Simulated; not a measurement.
# MgTe: gaps at several levels of theory


Computed with an electronic-structure code (DFT PBEsol, scalar-relativistic, plane waves, PAW, unless a step's input says otherwise).

That is the level of the relaxation; later steps name their own.

1 further run of the same task is left out (set aside as unsound or not needed).

**1. The system as given**

It takes space group F-43m (No. 216, cubic). Conventional cell: a = 6.439 Å, b = 6.439 Å, c = 6.439 Å, α = 90.00°, β = 90.00°, γ = 90.00°. Mg (site symmetry -43m) is surrounded by 4 Te at 2.79 Å. Te (site symmetry -43m) has 4 Mg at 2.79 Å as nearest neighbours.

As a file:

```xyz
2
Lattice="0.0000 3.2194 3.2194 3.2194 0.0000 3.2194 3.2194 3.2194 0.0000" Properties=species:S:1:pos:R:3 pbc="T T T"
Mg    0.0000    0.0000    0.0000
Te    1.6097    1.6097    1.6097
```

This cell was relaxed beforehand with the same method: volume 33.37 Å³/atom, gap on the mesh 2.35 eV.

**2. Band edges over the whole zone**

File input.yaml:

```yaml
crystal:
  lattice:
    - [0.0, 3.219428833, 3.219428833]
    - [3.219428833, 0.0, 3.219428833]
    - [3.219428833, 3.219428833, 0.0]
  atoms:
    - { symbol: Mg, position: [0.0, 0.0, 0.0] }
    - { symbol: Te, position: [0.25, 0.25, 0.25] }
basis:
  ecutwfc: 420
kpoints:
  mp_grid: { grid: [8, 8, 8] }
  band_path: { path: [VBM, CBM], npoints: 2 }
hamiltonian:
  xc: pbesol
scf:
  occupations: { method: gaussian, width: 0.02 }
output:
  forces: true
  stress: true
  eigenvalues: true
```

On the command line:

```console
$ dft run input.yaml --threads 1 --pin off --max-ram 2560MiB --backend cpu --events-out ev --progress --plain --runs-dir out
```

The program printed (excerpt; [...] marks lines left out):

```text
Warning: RAYON_NUM_THREADS=1 ignored (pool sized by the plan → 1); use --threads N
[...]
Pseudopotentials: kind: paw
Pseudopotential: Mg, paw, valence charge 10, recommended cutoff 420 eV (normal), Mg.paw
Pseudopotential: Te, paw, valence charge 16, recommended cutoff 420 eV (normal), Te.paw
Functional definition: PBEsol
[...]
Crystal: 2 atoms, lattice volume = 66.737 Å³
Basis set: ecut = 420 eV, 1291 PW (Γ), exchange–correlation on 64×64×64 points (8 copies of the dense FFT grid, shifted against one another)
Bands: 17, of which v1, the nominal top of the filled ones, is band 13 counted from 1 (12 counted from 0)
Symmetry: 24 space group operations
Space group: F-43m (ITA 216), of the structure as read, at distance tolerance 4.1e-5 Å
k-points: 29 of 512 (time reversal used)
[...]
SCF iter   1: F=—  HF=-8815.216199 eV  |F-HF|=—  |Δ(HF+E_count)|=         —  Δρ=2.08e-3  dr2=3.77e-3  ethr=1.77e-3  ⟨swp⟩=6.1  Hψ=2703  notcnv=0
[...]
SCF iter   6: F=-8815.213738 eV  HF=-8815.213738 eV  |F-HF|=7.39e-10  |Δ(HF+E_count)|=   4.05e-9  Δρ=1.38e-6  dr2=1.16e-9  ethr=3.64e-11  ⟨swp⟩=2.9  Hψ=1870  notcnv=0
[...]
NSCF: frozen V_eff on 16 k-points
NSCF: frozen V_eff on 16 k-points
NSCF: frozen V_eff on 16 k-points
NSCF: frozen V_eff on 7 k-points
NSCF: frozen V_eff on 2 k-points
NSCF: frozen V_eff on 8 k-points
NSCF: frozen V_eff on 6 k-points
NSCF: frozen V_eff on 2 k-points
NSCF: frozen V_eff on 8 k-points
NSCF: frozen V_eff on 4 k-points
NSCF: frozen V_eff on 6 k-points
NSCF: frozen V_eff on 4 k-points
NSCF: frozen V_eff on 6 k-points
NSCF: frozen V_eff on 4 k-points
NSCF: frozen V_eff on 3 k-points
SCF converged after 6 iterations
Free energy (F): -8815.213738 eV
[...]
E sigma→0 (E₀):  -8815.213738 eV
Fermi energy:    5.486623 eV
[...]
--- Forces (eV/Å), atoms counted from 1 ---
  atom   1  Mg     0.00000000    -0.00000000     0.00000000
  atom   2  Te     0.00000000    -0.00000000     0.00000000
[...]
--- Stress (GPa, compression-positive) ---
       -0.002064       0.000000       0.000000
       -0.000000      -0.002064       0.000000
       -0.000000       0.000000      -0.002064
  P = ⅓ Tr σ = -0.0021 GPa (-0.021 kbar)
--- Band table (eV; the first three rows and the last of 29) ---
  k-point 0: bands = ["-70.3781", "-37.3199", "-37.3199", "-37.3199", "-30.7287", "-30.7287", "-30.7287", "-30.7202", "-30.7202", "-5.9484", "4.3127", "4.3127", "4.3127", "6.6603", "9.7665", "9.7665", "9.7665"]
[...]
```

Run time: 7.1 s. Hardware: 1 thread of Arm Neoverse V2, shared host; peak memory 0.33 GiB.

**3. The run at PBEsol**

input.yaml: that of step 2 with these lines changed.

```diff
@@ -12,3 +12,11 @@
   mp_grid: { grid: [8, 8, 8] }
-  band_path: { path: [VBM, CBM], npoints: 2 }
+  band_path:
+    path:
+      - [0.0, 0.0, 0.0]
+      - [-0.5, -0.5, 0.0]
+      - [-0.375, -0.375, 0.25]
+      - [-0.375, 0.0, 0.375]
+      - [0.0, 0.0, 0.5]
+      - [-0.5, -0.25, 0.25]
+    npoints: 1
 hamiltonian:
@@ -17,2 +25,3 @@
   occupations: { method: gaussian, width: 0.02 }
+  n_extra_bands: 4
 output:
@@ -21 +30,5 @@
   eigenvalues: true
+  write_density: true
+  write_potential: true
+  elf: true
+  volumetric_format: npy
```

On the command line:

```console
$ dft run input.yaml --threads 1 --pin off --max-ram 2560MiB --backend cpu --events-out ev --progress --plain --runs-dir out
```

The program printed:

```text
Warning: RAYON_NUM_THREADS=1 ignored (pool sized by the plan → 1); use --threads N
scf.n_extra_bands = 4 over 13 filled bands (N_el = 26.0): the run solves 17 bands
Engine: dft, aarch64-unknown-linux-gnu
[... 4 set-up lines as earlier in the session ...]
  exchange = pbesol_x
  correlation = pbesol_c
Crystal: 2 atoms, lattice volume = 66.737 Å³
Basis set: ecut = 420 eV, 1291 PW (Γ), exchange–correlation on 64×64×64 points (8 copies of the dense FFT grid, shifted against one another)
Bands: 17, of which v1, the nominal top of the filled ones, is band 13 counted from 1 (12 counted from 0)
[... 2 set-up lines as earlier in the session ...]
k-points: 29 of 512 (time reversal used)
Non-local potential: Mg, projectors of the file, l = 0: 3, l = 1: 2, l = 2: 1
Non-local potential: Te, projectors of the file, l = 0: 2, l = 1: 2, l = 2: 2, l = 3: 2
PAW form: soft (Blöchl's): semilocal exchange-correlation on the pseudo side does not see the compensation charge
PAW frozen core: Mg, regenerated for the run's functional, and the local potential with it (the file was generated under x = pbe(κ = 0.804, μ = 0.2195149727645171), c = pbe(β = 0.06672455060314922))
PAW frozen core: Te, regenerated for the run's functional, and the local potential with it (the file was generated under x = pbe(κ = 0.804, μ = 0.2195149727645171), c = pbe(β = 0.06672455060314922))
PAW one-centre angular grid: Mg, 110 points (default); XC on 64 Gauss nodes
PAW one-centre angular grid: Te, 590 points (default); XC on 64 Gauss nodes
Initial density: superposition of atomic densities (neutral atoms: chi_scale 0, normalization atom), corrected by the library's trained network
Initial wavefunctions: pseudopotential atomic-orbital guess
Functional: x = pbesol(κ = 0.804, μ = 0.12345679012345678), c = pbesol(β = 0.046)
SCF iter   1: F=—  HF=-8815.216199 eV  |F-HF|=—  |Δ(HF+E_count)|=         —  Δρ=2.08e-3  dr2=3.77e-3  ethr=1.77e-3  ⟨swp⟩=6.1  Hψ=2703  notcnv=0
preconditioner: auto → none  [insulator: Δε(μ)=2.344 eV  Ē_g=9.133 eV  σ=0.020 eV  W_gap=1.00  n_scr=14 (ndim 8)  ℏωp=12.9 eV  f_vac=0.109  D(μ)=0.00/eV (n_scr^D=0)  ε∞_Penn≈3.0]
SCF iter   2: F=—  HF=-8815.213705 eV  |F-HF|=—  |Δ(HF+E_count)|=   2.49e-3  Δρ=9.22e-4  dr2=4.02e-4  ethr=1.45e-5  ⟨swp⟩=2.0  Hψ=1098  notcnv=0
SCF iter   3: F=—  HF=-8815.213736 eV  |F-HF|=—  |Δ(HF+E_count)|=   3.13e-5  Δρ=2.21e-4  dr2=2.19e-5  ethr=1.55e-6  ⟨swp⟩=2.0  Hψ=888  notcnv=0
SCF iter   4: F=—  HF=-8815.213737 eV  |F-HF|=—  |Δ(HF+E_count)|=   1.36e-6  Δρ=6.86e-5  dr2=2.20e-6  ethr=8.44e-8  ⟨swp⟩=2.3  Hψ=821  notcnv=0
iter 5 did not close the SCF: its close was put off for the readings that it lacked (scf_convergence_deferred on its scf_iter line)
SCF iter   5: F=-8815.213738 eV  HF=-8815.213738 eV  |F-HF|=1.05e-9  |Δ(HF+E_count)|=   1.30e-6  Δρ=3.83e-6  dr2=9.47e-9  ethr=8.45e-9  ⟨swp⟩=2.0  Hψ=609  notcnv=0
SCF iter   6: F=-8815.213738 eV  HF=-8815.213738 eV  |F-HF|=7.46e-10  |Δ(HF+E_count)|=   4.05e-9  Δρ=1.38e-6  dr2=1.17e-9  ethr=3.64e-11  ⟨swp⟩=6.3  Hψ=3061  notcnv=0
SCF 1 converged in 6 iterations: F = -8815.213738 eV  dr2 = 1.17e-9
NSCF: frozen V_eff on 6 k-points
SCF converged after 6 iterations
Free energy (F): -8815.213738 eV
Harris-Foulkes:  -8815.213738 eV  (|F-HF|=7.46e-10)
Internal energy: -8815.213738 eV  (E = F + TS)
E sigma→0 (E₀):  -8815.213738 eV
Fermi energy:    5.486623 eV
--- Per-component energies (eV) ---
  E_band       = -665.902817
  E_kinetic    = 256.844409
  E_local      = -3299.396933  (includes V_loc(G=0)·N_el)
  E_nonlocal   = -211.015008
  E_hartree    = 1568.895825
  E_xc         = -152.000706
  E_vxc        = -141.358210  (∫ρ·V_xc dr)
  E_paw        = -4866.916297  (= ΣΔE_a)
  E_vpaw       = -408.770479  (= ΣTr[D̂ρ^β])
  E_aug_tail   = -0.000197  (compensation charges beyond the density's cutoff)
  E_ewald      = -2112.058510
  E_core_change = 0.433677  (= ΣΔE_core)
  E_smearing   = -0.000000  (= −TS)
  E_closure    = 0.000000  (closes the sum)
  Σ components = -8815.213738   (vs F -8815.213738, Δ=0.00e0)
--- Forces (eV/Å), atoms counted from 1 ---
  atom   1  Mg     0.00000000    -0.00000000     0.00000000
  atom   2  Te     0.00000000    -0.00000000     0.00000000
  max |Σ_I F_I| component: 1.50e-16 eV/Å
--- Stress (GPa, compression-positive) ---
       -0.002064       0.000000      -0.000000
       -0.000000      -0.002064       0.000000
       -0.000000       0.000000      -0.002064
  P = ⅓ Tr σ = -0.0021 GPa (-0.021 kbar)
--- Band table (eV; the first three rows and the last of 29) ---
  k-point 0: bands = ["-70.3781", "-37.3199", "-37.3199", "-37.3199", "-30.7287", "-30.7287", "-30.7287", "-30.7202", "-30.7202", "-5.9484", "4.3127", "4.3127", "4.3127", "6.6603", "9.7665", "9.7665", "9.7665"]
  k-point 1: bands = ["-70.3781", "-37.3200", "-37.3199", "-37.3199", "-30.7288", "-30.7287", "-30.7287", "-30.7202", "-30.7202", "-5.8720", "3.5124", "4.2408", "4.2408", "7.3263", "9.6969", "9.9370", "9.9370"]
  k-point 2: bands = ["-70.3781", "-37.3200", "-37.3199", "-37.3199", "-30.7289", "-30.7285", "-30.7285", "-30.7201", "-30.7201", "-5.6731", "2.2954", "4.0830", "4.0830", "7.7222", "10.0921", "10.0921", "10.3668"]
  k-point 28: bands = ["-70.3781", "-37.3201", "-37.3200", "-37.3200", "-30.7290", "-30.7286", "-30.7280", "-30.7202", "-30.7199", "-5.1337", "1.5962", "2.3875", "2.8261", "8.7852", "9.9808", "10.4580", "10.6502"]
```

It took 3.5 s on 1 thread of Arm Neoverse V2, shared host; peak memory 0.33 GiB.

Levels at named points, in eV from the top of the last band filled by count:

```
point  band 11  band 12  band 13  band 14  band 15  band 16
    Γ     0.00     0.00     0.00     2.35     5.45     5.45
    X    -3.09    -1.20    -1.20     2.71     3.49     9.60
    U    -2.83    -1.99    -0.97     3.36     5.18     7.89
    K    -2.83    -1.99    -0.97     3.36     5.18     7.89
    L    -3.28    -0.42    -0.42     3.18     5.49     5.49
    W    -2.72    -1.93    -1.49     4.47     5.67     6.15
```

**4. Levels with PBEsol, spin-orbit coupling**

input.yaml: that of step 3 with these lines changed.

```diff
@@ -25,10 +25,7 @@
   occupations: { method: gaussian, width: 0.02 }
-  n_extra_bands: 4
+  n_extra_bands: 8
 output:
-  forces: true
-  stress: true
   eigenvalues: true
-  write_density: true
-  write_potential: true
-  elf: true
-  volumetric_format: npy
+magnetization:
+  noncollinear: true
+  spin_orbit: true
```

On the command line:

```console
$ dft run input.yaml --threads 1 --pin off --max-ram 2560MiB --backend cpu --events-out ev --progress --plain --runs-dir out
```

The program printed:

```text
Warning: RAYON_NUM_THREADS=1 ignored (pool sized by the plan → 1); use --threads N
scf.n_extra_bands = 8 over 26 filled bands (N_el = 26.0): the run solves 34 bands
[... 1 set-up line as earlier in the session ...]
Pseudopotentials: kind: paw_fr
Pseudopotential: Mg, paw_fr, valence charge 10, recommended cutoff 420 eV (normal), Mg.paw#standard-fr
Pseudopotential: Te, paw_fr, valence charge 16, recommended cutoff 420 eV (normal), Te.paw#standard-fr
[... 3 set-up lines as earlier in the session ...]
non-collinear run that drives no moment, with spin-orbit: no starting moment large enough to seed its density (crystal.atoms[].spin), no starting occupations that ask for one, no magnetisation constraint and no magnetic field, so the semilocal B_xc is pinned to zero
Crystal: 2 atoms, lattice volume = 66.737 Å³
Basis set: ecut = 420 eV, 1291 PW (Γ)
Bands: 34, of which v1, the nominal top of the filled ones, is band 26 counted from 1 (25 counted from 0)
Symmetry: 24 space group operations + 24 with time reversal
Magnetic group: BNS 216.75 (UNI 1577), of the structure as read, at distance tolerance 4.1e-5 Å
k-points: 29 of 512 (time reversal used)
Projection manifold: j_resolved (fully-relativistic pseudo-atomic orbitals)
Non-local potential: Mg, projectors of the file, l = 0: 3, l = 1: 4, l = 2: 2
Non-local potential: Te, projectors of the file, l = 0: 2, l = 1: 4, l = 2: 4, l = 3: 4
[... 3 set-up lines as earlier in the session ...]
PAW one-centre angular grid: Mg, 110 points (default); XC on 96 Gauss nodes
[... 1 set-up line as earlier in the session ...]
Initial density: superposition of atomic densities (chi_scale 0.1, normalization cell, long waves kept (reshape's long-wave potential 0.00 eV rms))
[... 2 set-up lines as earlier in the session ...]
SCF iter   1: F=—  HF=-8817.973181 eV  |F-HF|=—  |Δ(HF+E_count)|=         —  Δρ=2.73e-2  dr2=3.62e-1  dr2_m=0.00e0 (ungated)  ethr=3.10e-3  |M|=0.00e0 ∫|m|=0.00e0 μB  |m|>n=0.0e0 m-floor=0.0e0 τ_xc=0.0e0  β_m=0.30  ⟨swp⟩=10.3  Hψ=6001  notcnv=0
preconditioner: auto → none  [insulator: Δε(μ)=1.969 eV  Ē_g=9.118 eV  σ=0.020 eV  W_gap=1.00  n_scr=14 (ndim 8)  ℏωp=12.9 eV  f_vac=0.033  D(μ)=0.00/eV (n_scr^D=0)  ε∞_Penn≈3.0]
SCF iter   2: F=—  HF=-8817.909533 eV  |F-HF|=—  |Δ(HF+E_count)|=   6.36e-2  Δρ=1.74e-2  dr2=1.49e-1  dr2_m=0.00e0 (ungated)  ethr=1.39e-3  |M|=0.00e0 ∫|m|=0.00e0 μB  |m|>n=0.0e0 m-floor=0.0e0 τ_xc=0.0e0  β_m=0.55  ⟨swp⟩=2.0  Hψ=1348  notcnv=0  defer=102
SCF iter   3: F=—  HF=-8817.895426 eV  |F-HF|=—  |Δ(HF+E_count)|=   1.41e-2  Δρ=1.80e-3  dr2=2.32e-3  dr2_m=0.00e0 (ungated)  ethr=5.71e-4  |M|=0.00e0 ∫|m|=0.00e0 μB  |m|>n=0.0e0 m-floor=0.0e0 τ_xc=0.0e0  β_m=0.68  ⟨swp⟩=2.9  Hψ=1773  notcnv=0  defer=102
SCF iter   4: F=—  HF=-8817.896169 eV  |F-HF|=—  |Δ(HF+E_count)|=   7.43e-4  Δρ=5.67e-4  dr2=3.06e-4  dr2_m=0.00e0 (ungated)  ethr=8.93e-6  |M|=0.00e0 ∫|m|=0.00e0 μB  |m|>n=0.0e0 m-floor=0.0e0 τ_xc=0.0e0  β_m=0.66  ⟨swp⟩=2.0  Hψ=1768  notcnv=0  defer=102
SCF iter   5: F=—  HF=-8817.896061 eV  |F-HF|=—  |Δ(HF+E_count)|=   1.08e-4  Δρ=1.13e-4  dr2=1.12e-5  dr2_m=0.00e0 (ungated)  ethr=1.18e-6  |M|=0.00e0 ∫|m|=0.00e0 μB  |m|>n=0.0e0 m-floor=0.0e0 τ_xc=0.0e0  β_m=0.63  ⟨swp⟩=3.0  Hψ=1742  notcnv=0  defer=102
SCF iter   6: F=—  HF=-8817.896063 eV  |F-HF|=—  |Δ(HF+E_count)|=   2.34e-6  Δρ=2.47e-5  dr2=2.65e-7  dr2_m=0.00e0 (ungated)  ethr=4.30e-8  |M|=0.00e0 ∫|m|=0.00e0 μB  |m|>n=0.0e0 m-floor=0.0e0 τ_xc=0.0e0  β_m=0.70  ⟨swp⟩=3.0  Hψ=1492  notcnv=0  defer=102
SCF iter   7: F=-8817.896064 eV  HF=-8817.896064 eV  |F-HF|=6.28e-9  |Δ(HF+E_count)|=   3.16e-7  Δρ=4.88e-6  dr2=8.73e-9  dr2_m=0.00e0 (ungated)  ethr=3.85e-10  |M|=0.00e0 ∫|m|=0.00e0 μB  |m|>n=0.0e0 m-floor=0.0e0 τ_xc=0.0e0  ⟨swp⟩=9.7  Hψ=3761  notcnv=0
SCF 1 converged in 7 iterations: F = -8817.896064 eV  dr2 = 8.73e-9
NSCF: frozen V_eff on 6 k-points
SCF converged after 7 iterations
Magnetization: |M| = 0.0000 μB,  M = (+0.0000, +0.0000, +0.0000) μB
Absolute magnetization: 0.0000 μB (∫|m|)
  site 0: m = (+0.0000, +0.0000, +0.0000) μB, |m| = 0.0000 μB  (R = 1.15 Å)
  site 1: m = (+0.0000, +0.0000, +0.0000) μB, |m| = 0.0000 μB  (R = 1.15 Å)
Free energy (F): -8817.896064 eV
Harris-Foulkes:  -8817.896064 eV  (|F-HF|=6.28e-9)
Internal energy: -8817.896064 eV  (E = F + TS)
E sigma→0 (E₀):  -8817.896064 eV
Fermi energy:    5.623959 eV
--- Per-component energies (eV) ---
  E_band       = -665.531363
  E_kinetic    = 257.111319
  E_local      = -3299.951880  (includes V_loc(G=0)·N_el)
  E_nonlocal   = -210.550916
  E_hartree    = 1569.149325
  E_xc         = -152.145917
  E_vxc        = -141.478773  (∫ρ·V_xc dr)
  E_paw        = -4869.886632  (= ΣΔE_a)
  E_vpaw       = -408.957462  (= ΣTr[D̂ρ^β])
  E_aug_tail   = -0.000197  (compensation charges beyond the density's cutoff)
  E_ewald      = -2112.058510
  E_core_change = 0.437344  (= ΣΔE_core)
  E_smearing   = -0.000000  (= −TS)
  E_closure    = 0.000000  (closes the sum)
  Σ components = -8817.896064   (vs F -8817.896064, Δ=0.00e0)
--- Band table (eV; the first three rows and the last of 29) ---
  k-point 0: bands = ["-70.3817", "-70.3817", "-37.5158", "-37.5158", "-37.2287", "-37.2287", "-37.2287", "-37.2287", "-31.5589", "-31.5589", "-31.5589", "-31.5589", "-30.0959", "-30.0959", "-30.0905", "-30.0905", "-30.0905", "-30.0905", "-5.9329", "-5.9329", "3.7258", "3.7258", "4.5834", "4.5834", "4.5834", "4.5834", "6.6644", "6.6644", "9.7667", "9.7667", "9.7667", "9.7667", "9.7679", "9.7679"]
  k-point 1: bands = ["-70.3817", "-70.3817", "-37.5158", "-37.5158", "-37.2287", "-37.2287", "-37.2287", "-37.2287", "-31.5589", "-31.5589", "-31.5589", "-31.5589", "-30.0958", "-30.0958", "-30.0905", "-30.0905", "-30.0904", "-30.0904", "-5.8563", "-5.8563", "3.3096", "3.3096", "4.1258", "4.1258", "4.5064", "4.5065", "7.3344", "7.3344", "9.6951", "9.6951", "9.9363", "9.9374", "9.9374", "9.9448"]
  k-point 2: bands = ["-70.3817", "-70.3817", "-37.5158", "-37.5158", "-37.2287", "-37.2287", "-37.2287", "-37.2287", "-31.5589", "-31.5589", "-31.5589", "-31.5588", "-30.0958", "-30.0958", "-30.0905", "-30.0905", "-30.0903", "-30.0902", "-5.6568", "-5.6568", "2.2300", "2.2300", "3.8411", "3.8411", "4.3392", "4.3394", "7.7257", "7.7257", "10.0794", "10.0794", "10.0886", "10.1008", "10.3764", "10.3764"]
  k-point 28: bands = ["-70.3817", "-70.3817", "-37.5159", "-37.5159", "-37.2288", "-37.2287", "-37.2287", "-37.2287", "-31.5590", "-31.5588", "-31.5588", "-31.5587", "-30.0957", "-30.0955", "-30.0904", "-30.0904", "-30.0902", "-30.0902", "-5.1156", "-5.1149", "1.3948", "1.7327", "2.0842", "2.5632", "2.8498", "2.9093", "8.7598", "8.7738", "9.8716", "10.0980", "10.4549", "10.4627", "10.6331", "10.6668"]
```

It took 15 s on 1 thread of Arm Neoverse V2, shared host; peak memory 0.45 GiB.

Levels at named points, in eV from the top of the last band filled by count:

```
point  band 24  band 25  band 26  band 27  band 28  band 29
    Γ     0.00     0.00     0.00     2.08     2.08     5.18
    X    -1.67    -1.27    -1.27     2.44     2.44     3.22
    U    -2.13    -1.23    -1.20     3.08     3.09     4.84
    K    -2.13    -1.23    -1.20     3.08     3.09     4.84
    L    -0.96    -0.45    -0.45     2.91     2.91     5.21
    W    -2.02    -1.73    -1.67     4.18     4.19     5.29
```

**5. All levels side by side**

```
                      level  k mesh  gap (eV)  least direct gap (eV)  top at  bottom at  CPU time (s)
                     PBEsol   8×8×8      2.35                   2.35       Γ          Γ           3.5
PBEsol, spin-orbit coupling   8×8×8      2.08                   2.08       Γ          Γ            15
```

Gaps are by band count over the mesh and the named points; a gap of 0 means that the bands overlap or touch.

**6. What came out**

```
                        quantity            value
                     gap, PBEsol  2.35 eV, direct
gap, PBEsol, spin-orbit coupling  2.08 eV, direct
```

In words: The gap runs from 2.08 eV (PBEsol, spin-orbit coupling) to 2.35 eV (PBEsol). PBEsol, spin-orbit coupling took about 4.3 times the CPU time of PBEsol, on unlike meshes where the table says so. Only the runs so marked include spin-orbit coupling; the others lack it, which matters for elements this heavy.

These are semilocal Kohn-Sham gaps, which aren't the measured quantity. 
